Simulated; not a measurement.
Computed with an electronic-structure code, DFT PBE, scalar-relativistic, plane waves, PAW. All cells share a 420 eV cutoff and Γ-centred k meshes spaced about 0.3 Å⁻¹ or finer (0.25 for metals, 2π included). No spin polarisation in the final relaxations.

Temperature and zero-point effects are left out. All come from trial cells, and lower structures may exist.

Task: These unrelaxed guesses for B4PdRu2 are each relaxed within their symmetry. Order them by the energy at which they end, lowest first.
1.

```
B Ru Pd
1.0
    -1.57000    1.59000    6.93500
     1.57000   -1.59000    6.93500
     1.57000    1.59000   -6.93500
B Ru Pd
4 2 1
Cartesian
  0.0000 1.5900 0.7767
  1.5700 0.0000 6.1583
  0.0000 0.0000 5.2012
  0.0000 0.0000 8.6687
  0.0000 0.0000 11.3734
  1.5700 0.0000 0.0000
  0.0000 0.0000 2.4966
```

2.

```
B Ru Pd
1.0
     2.90000    0.00000    0.00000
    -1.45000    2.51147    0.00000
     0.00000    0.00000    9.70000
B Ru Pd
4 2 1
Direct
  0.33333 0.66667 0.54100
  0.66667 0.33333 0.61500
  0.66667 0.33333 0.15600
  0.33333 0.66667 0.23000
  0.66667 0.33333 0.38600
  0.33333 0.66667 0.00000
  0.00000 0.00000 0.77500
```

3.

```
B Ru Pd
1.0
    -1.57000    1.59000    6.93500
     1.57000   -1.59000    6.93500
     1.57000    1.59000   -6.93500
B Ru Pd
4 2 1
Direct
  0.44400 0.94400 0.50000
  0.55600 0.05600 0.50000
  0.62500 0.62500 0.00000
  0.37500 0.37500 0.00000
  0.18000 0.18000 0.00000
  0.82000 0.82000 0.00000
  0.00000 0.50000 0.50000
```

4.

```
B Ru Pd
1.0
    -2.46923    2.46923    3.18610
     2.46923   -2.46923    3.18610
     2.46923    2.46923   -3.18610
B Ru Pd
4 2 1
Direct
  0.21400 0.21400 0.42800
  0.21400 0.78600 0.00000
  0.78600 0.78600 0.57200
  0.78600 0.21400 0.00000
  0.75000 0.25000 0.50000
  0.25000 0.75000 0.50000
  0.00000 0.00000 0.00000
```

Result: 2 (ends in P3m1, 0 meV/atom), 4 (ends in I4/mmm, 65 meV/atom), 1 (ends in Imm2, 83 meV/atom), 3 (ends in Immm, 103 meV/atom).

With atoms moved at random, P3m1 and I4/mmm came back. Without a clear test, and held by symmetry: Imm2 and Immm. Some structure types and database cells were kept out of the candidates from the start, so a known form may be missing.

Run times: 8 of the runs behind this (PBE cell relaxation; inputs of 7 atoms) needed 24 s to 8.2 min of wall time each (median 83 s), on one thread of Intel Xeon Platinum 8375C (Ice Lake). Launch command: `dft run input.yaml --threads 1 --pin off --max-ram 2560MiB --backend cpu --events-out ev --progress --plain --runs-dir out`. The hosts were shared, so the times are rough. The program was a development build.
